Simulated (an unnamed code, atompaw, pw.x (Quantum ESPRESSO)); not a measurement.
# Equation-of-state test of one PAW (atompaw) potential (Pt)

atompaw 4.2.0.5 input, output lines left out:

```
Pt 78
GGA-PBESOL scalarrelativistic loggrid 2001 logderivrange -9 5 351
6 6 5 4 0 0
6 0 1
6 1 0
5 2 9
0 0 0
c
c
c
c
v
v
c
c
c
v
v
c
c
v
c
2
2.30 2.10 1.95 2.25
n
n
y
0.45
n
custom rrkj vanderbiltortho besselshape
bessel
1.05
1.65
2.05
2.30
2.30
2.30
```

Crystal test: fcc Pt in pw.x 7.5, no spin, 14³ k-points, Fermi–Dirac smearing 0.01 Ry, cutoffs 135/900 Ry. The reference is all-electron LAPW (unnamed code) with the same functional, mesh and smearing; V0 and B0 come from Birch–Murnaghan fits to the pressures at five volumes. Errors are pseudo minus all-electron; Δ is the rms difference of the E(V) curves that follow from these fits, minima aligned, over ±6 % about the mean V0. Mesh and smearing are coarse, so the numbers serve the comparison and aren't converged zero-temperature values; the lattice is a test structure that the element need not adopt.

| V (Å³/atom) | P all-electron (GPa) | P pseudo (GPa) |
| --- | --- | --- |
| 14.299 | 17.04 | 20.31 |
| 14.676 | 7.97 | 10.83 |
| 15.052 | 0.22 | 2.74 |
| 15.428 | -6.39 | -4.16 |
| 15.805 | -12.01 | -10.04 |

All-electron: a0 = 3.920 Å (V0 = 15.06 Å³/atom), B0 = 284.6 GPa.

Pseudopotential: mean pressure error (GPa): +2.57; a0 (Å): 3.932; a0 error (%): +0.29; B0 error (%): -0.3; Δ (meV/atom): 8.2.

Problem. At the middle volume, how do free energy and pressure move when the wave cutoff is lowered (ecutrho held at 900 Ry)?

Solution.

| cutoff (Ry) | shift of F (meV/atom) | shift of P (GPa) |
| --- | --- | --- |
| 61 | +43.1 | -1.19 |
| 81 | +12.1 | -0.04 |
| 108 | +7.5 | -0.17 |

The run at the middle volume (104 k-points, 9 iterations) took about 42 s on one core of a shared host (Intel(R) Xeon(R) 6975P-C, 192 threads, 756 GiB, load 74).
